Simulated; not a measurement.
# What DFT gives for Cs2SiSb2

```
CELL_PARAMETERS angstrom
0.05624 0.06248 6.72313
7.38375 -3.98287 3.38790
7.31421 3.95751 -3.26154
ATOMIC_POSITIONS crystal
Cs 0.31471 0.00734 0.69318
Cs 0.67410 0.98831 0.29711
Cs 0.16173 0.69273 0.02214
Cs 0.83956 0.32135 0.97094
Si 0.24835 0.49950 0.49147
Si 0.73120 0.51292 0.48983
Sb 0.37801 0.72120 0.43706
Sb 0.67116 0.22313 0.57782
Sb 0.19846 0.43489 0.74477
Sb 0.82256 0.56994 0.25279
```

The numbers come from plane-wave PAW DFT: PBE, no spin polarisation, 420 eV, 4×3×3 (shifted by 0.5, 0.5, 0 steps) k points, fermi-dirac occupations (width 0.1 eV). Nothing was relaxed.

Which atom feels the largest force, and which way?

The largest is on Sb7: 7.48 eV/Å, components (4.89, -4.27, -3.71). It makes 166° with the line to a nearest neighbour, Si6 at 2.16 Å, pointing away from it.

What does the stress say?

The pressure is 6.1 GPa (compression positive), so with the atoms held at these fractions the cell would first expand; the forces are large, so a full relaxation may end otherwise. The principal stresses 2.9, 4.1, 11.3 GPa differ, so its shape would change too.

What is the formation energy?

-0.08 eV an atom against the elements' usual phases (free molecules for gases, crystals otherwise, with no correction for O₂ or N₂), so it is bound against them; other compounds may still compete. Relaxing would lower it.

What is the band gap?

The gap on the k mesh is 0.63 eV; the mesh may miss the band edges, so the true gap of this level can be smaller.

Which orbitals make up the band edges?

Within 0.7 eV of the edges, the states project mainly on Sb p (89 %) below the gap and on Sb p (38 %), Si s (16 %) and Si p (14 %) above it.

Origin: a cell with some sites substituted, so it need not be a known compound. Caveats: an odd or shifted mesh can miss the band edges, so this level's true gap may be smaller; no spin-orbit coupling, which can shift this gap by tenths of an eV; atoms or cell far from equilibrium.

Run time: the run behind this (10 atoms in its input) needed 33 s on 2 threads (processor not recorded). Command: `dft run input.yaml --threads 2 --pin off --max-ram 2560MiB --backend cpu --events-out ev --progress --plain --runs-dir out`. The program was a development build.
